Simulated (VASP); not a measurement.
## KH (strained rocksalt): one PBE single-point calculation in two programs

```
CELL_PARAMETERS angstrom
0.07808 2.82911 2.82911
2.82911 0.07808 2.82911
2.90720 2.90720 0.00000
ATOMIC_POSITIONS crystal
K 0.00000 0.00000 0.00000
H 0.50000 0.50000 0.50000
```

The two codes use different PAW datasets and cutoffs. VASP's cell holds 10 valence electrons and the unnamed code's 10. The unnamed code's stress includes a Pulay correction; VASP's doesn't.

Cutoffs: 520 eV in VASP, 420 eV in the unnamed code. k meshes: 8×8×8 and 8×8×8.

```tsv
	VASP	unnamed code
gap between bands v and c	3.31 eV	3.31 eV
least direct gap	3.43 eV	3.43 eV
pressure	0.3 GPa	0.3 GPa
```

Band v is the last that the valence electrons fill when counted band by band, and c is the next. Levels in eV from the top of v, the unnamed code:

```tsv
point	v−1	v	c	c+1
Γ	-12.45	-2.00	7.40	7.48
X	-12.56	-0.50	5.37	5.38
K	-12.53	-0.29	4.90	5.33
L	-12.48	-0.13	3.31	6.98
W	-12.57	-0.22	5.29	5.30
```

VASP:

```tsv
point	v−1	v	c	c+1
Γ	-12.45	-2.00	7.42	7.49
X	-12.56	-0.49	5.37	5.38
K	-12.53	-0.29	4.90	5.33
L	-12.48	-0.13	3.31	6.99
W	-12.57	-0.22	5.29	5.30
```

Time and hardware: the PBE single point behind this (2 atoms in its input) needed 24 s on one MPI rank of Intel Xeon 6975P-C. Launch command: `mpirun -np 1 vasp_std`. The host was shared with other jobs.
